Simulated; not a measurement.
Cu Kα1 powder pattern (kinematic, no thermal factors).
```tsv
2θ (°)	relative intensity
21.06	100
31.64	36
38.31	90
50.50	9
54.25	19
64.17	27
66.07	14
70.19	10
75.11	5
75.50	7
79.03	15
84.16	11
```

The pattern is computed from a structure relaxed with DFT PBE+D3(BJ), scalar-relativistic, plane waves, PAW. No spin polarisation. Its elements are O, Si.

**Question.** Give the structure.

**Answer.** SiO2.
Space group P-4m2 (No. 115). a = 2.826 Å, b = 2.826 Å, c = 4.215 Å, α = 90.00°, β = 90.00°, γ = 90.00°
```json
{"atom": "Si", "site": "1a", "symmetry": "-4m2", "x": "0.0000", "y": "0.0000", "z": "0.0000"}
{"atom": "O", "site": "2g", "symmetry": "2mm.", "x": "0.0000", "y": "0.5000", "z": "0.2036"}
```

A pattern alone doesn't exclude other cells with like lines; this is the one computed.

The cell was found from a structure generator's guess, not taken from experiment.

Wall-clock times with 3 atoms in the input, where recorded: PBE+D3(BJ) cell relaxation, 8.1 s; PBE+D3(BJ) single point, 37 s. They ran on one thread of AMD EPYC 7R43 (Zen 3). This isn't a like-for-like benchmark. The hosts were shared, so the times are rough. The program was a development build.
